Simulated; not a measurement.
## What DFT gives for Cs2CdF4

```
CELL_PARAMETERS angstrom
0.00000 4.63989 0.00000
4.63989 0.00000 0.00000
2.31995 2.31995 -7.18722
ATOMIC_POSITIONS crystal
F 0.15000 0.15000 0.70000
F 0.85000 0.85000 0.30000
Cs 0.36000 0.36000 0.28000
Cs 0.64000 0.64000 0.72000
F 0.50000 0.00000 0.00000
F 0.00000 0.50000 0.00000
Cd 0.00000 0.00000 0.00000
```

Single point with r2SCAN, no spin polarisation. Cutoff 500 eV, PAW datasets, 6×6×6 Γ-centred k mesh, gaussian filling (width 0.0134 eV).

(1) Which orbitals make up the band edges?

(2) Is it stable against the elements?

(3) Which element gives electrons and which takes them?

(4) Which atom feels the largest force, and which way?

(5) What do density and ELF say about some of the short contacts?

(6) What is the band gap?

(7) What does the stress say?

Origin: a known structure type with other elements, at an estimated volume, so it need not be a known compound.

Results:

(1) Within 0.7 eV of the edges, the states project mainly on F p (80 %) and Cd d (18 %) below the gap and on Cs s (42 %) and Cd s (35 %) above it.

(2) -2.77 eV an atom against the elements' usual phases (free molecules for gases, crystals otherwise, with no correction for O₂ or N₂), so it is bound against them; other compounds may still compete. Relaxing would lower it.

(3) Bader charges in e: Cs +0.91, Cd +1.46, F -0.82. In the mean Cd gives up most and F takes most.

(4) The largest is on Cs3 (and as large on other atoms): 0.23 eV/Å, components (0.00, 0.00, -0.23). It makes 0° with the line to a nearest neighbour, F1 at 3.02 Å, pointing towards it.

(5) F–Cd at 2.16 Å: least valence density 0.47 e/Å³ and ELF 0.10 there. Cs–F at 3.02 Å: least valence density 0.10 e/Å³ and ELF 0.04 there, a closed-shell (ionic or weak) contact. These are pseudo-fields; inside the PAW spheres they differ from the all-electron ones.

(6) The gap is 4.79 eV, indirect (the least direct gap found is 5.60 eV). A semilocal functional usually gives too small a gap.

(7) The pressure is -1.1 GPa (compression positive), so with the atoms held at these fractions the cell would first shrink. The principal stresses -1.8, -1.8, 0.3 GPa differ, so its shape would change too.

Time and hardware: the run behind this (7 atoms in its input) took 85 s on one thread (processor not recorded). The program was a development build.
